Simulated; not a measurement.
**ZnCdS2: which arrangement of Zn and Cd?**

All numbers below come from DFT PBE, scalar-relativistic, plane waves, PAW. All cells share a 420 eV cutoff and Γ-centred k meshes spaced about 0.3 Å⁻¹ or finer (0.25 for metals, 2π included). No spin polarisation.

Temperature and zero-point effects are left out. Each row is a relaxed arrangement of Zn and Cd on shared sites of the zinc blende type. The column n gives the unlike atoms among the 12 nearest shared sites, averaged over those sites; energies count from the lowest row.

```json
{"row": "1", "space group": "R3m (No. 160)", "source": "invented", "atoms": "4", "n (of 12)": "6.00", "V (Å³/atom)": "23.00", "gap on mesh (eV)": "1.27", "ΔE (meV/atom)": "?"}
{"row": "2", "space group": "I-42d (No. 122)", "source": "invented", "atoms": "8", "n (of 12)": "8.00", "V (Å³/atom)": "22.88", "gap on mesh (eV)": "1.42", "ΔE (meV/atom)": "0.0"}
{"row": "3", "space group": "P-4m2 (No. 115)", "source": "invented", "atoms": "4", "n (of 12)": "8.00", "V (Å³/atom)": "22.94", "gap on mesh (eV)": "1.37", "ΔE (meV/atom)": "9.8"}
```

The cell of row 1:

```cif
data_structure
_symmetry_space_group_name_H-M 'P 1'
_symmetry_Int_Tables_number 1
_cell_length_a 7.0087
_cell_length_b 7.0087
_cell_length_c 7.0087
_cell_angle_alpha 33.222
_cell_angle_beta 33.222
_cell_angle_gamma 33.222
_cell_volume 92.00
loop_
_atom_site_label
_atom_site_type_symbol
_atom_site_fract_x
_atom_site_fract_y
_atom_site_fract_z
_atom_site_occupancy
Zn1 Zn 0.00017 0.00017 0.00017 1
Cd1 Cd 0.49828 0.49828 0.49828 1
S1 S 0.88198 0.88198 0.88198 1
S2 S 0.36957 0.36957 0.36957 1
```

Question: Estimate the missing energy, and say where the row ranks.

Answer: 23.9 meV/atom, above row 3, the highest. It has the fewest unlike neighbours and lies highest, so they lower the energy here. Rows 2 and 3 share n and still differ by 9.8 meV/atom, so farther pairs, strain or a change of electronic state count too. Row 1: Zn is surrounded by 4 S at 2.35–2.42 Å; around Cd lie 4 S at 2.52–2.55 Å; S on its first site is surrounded by 1 Zn at 2.35 Å and 3 Cd at 2.52 Å; S on its second site has 3 Zn at 2.42 Å and 1 Cd at 2.55 Å.

Kohn–Sham gaps at this level usually fall short of measured ones. The lowest form computed is outside the table: Pna2_1, 1 meV/atom below the lowest row. Only small cells were tried; in real samples the shared sites are often disordered. Some types were kept out of the candidates beforehand, so the set may lack a known form.

Time and hardware: 12 of the runs behind this (PBE cell relaxation; inputs of 4 to 16 atoms) took 17 s to 6.7 min of wall time each (median 2.2 min), on 1 to 4 threads of AMD EPYC 7571. Launch command of the longest: `dft run input.yaml --threads 1 --pin off --max-ram 2560MiB --backend cpu --events-out ev --progress --plain --runs-dir out`. The hosts were shared, and the program was a development build.
